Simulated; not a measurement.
Theory: DFT PBE, scalar-relativistic, plane waves, PAW. Settings: cutoff 420 eV, Γ-centred meshes spaced at most about 0.3 Å⁻¹, and about 0.25 Å⁻¹ or finer for metals (2π included), Gaussian smearing. No spin polarisation.

All energies are static (0 K, no zero-point motion).

Two relaxed structures of Ir₂Ru:

A.

```cif
data_structure
_symmetry_space_group_name_H-M 'P6_3/mmc'
_symmetry_Int_Tables_number 194
_cell_length_a 2.7418
_cell_length_b 2.7418
_cell_length_c 13.1583
_cell_angle_alpha 90.000
_cell_angle_beta 90.000
_cell_angle_gamma 120.000
_cell_volume 85.66
loop_
_atom_site_label
_atom_site_type_symbol
_atom_site_symmetry_multiplicity
_atom_site_Wyckoff_symbol
_atom_site_fract_x
_atom_site_fract_y
_atom_site_fract_z
_atom_site_occupancy
Ru1 Ru 2 c 0.33333 0.66667 0.25000 1
Ir1 Ir 4 f 0.33333 0.66667 0.91411 1
```

B.

```cif
data_structure
_symmetry_space_group_name_H-M 'P-3m1'
_symmetry_Int_Tables_number 164
_cell_length_a 2.7205
_cell_length_b 2.7205
_cell_length_c 6.6744
_cell_angle_alpha 90.000
_cell_angle_beta 90.000
_cell_angle_gamma 120.000
_cell_volume 42.78
loop_
_atom_site_label
_atom_site_type_symbol
_atom_site_symmetry_multiplicity
_atom_site_Wyckoff_symbol
_atom_site_fract_x
_atom_site_fract_y
_atom_site_fract_z
_atom_site_occupancy
Ru1 Ru 1 a 0.00000 0.00000 0.00000 1
Ir1 Ir 2 d 0.33333 0.66667 0.67198 1
```

Question: Which is lower in energy, and by how much?

Answer: B is lower, by 11 meV/atom. A has the 2H molybdenite type, space group P6_3/mmc (No. 194), 14.3 Å³/atom and no gap on its mesh; B has Ru and Ir ordered on fcc sites, space group P-3m1 (No. 164), 14.3 Å³/atom and no gap. In A, Ru has 6 Ir at 2.68 Å and 6 Ru at 2.74 Å; Ir is surrounded by 3 Ru at 2.68 Å and 9 Ir at 2.74–2.76 Å. In B, Ru is surrounded by 6 Ir at 2.69 Å and 6 Ru at 2.72 Å; Ir is surrounded by 3 Ru at 2.69 Å and 9 Ir at 2.72–2.78 Å. Both come from invented guesses. Shaken at random and relaxed again, A came back. Shaken at random and relaxed again, B came back. Checks on A: no imaginary mode at Γ (other wave vectors untested). Checks on B: no imaginary mode at Γ (other wave vectors untested).

The k mesh leaves some 4 meV/atom of noise in the energy of each metallic cell. Spin–orbit coupling, which can matter for Ir, is left out.
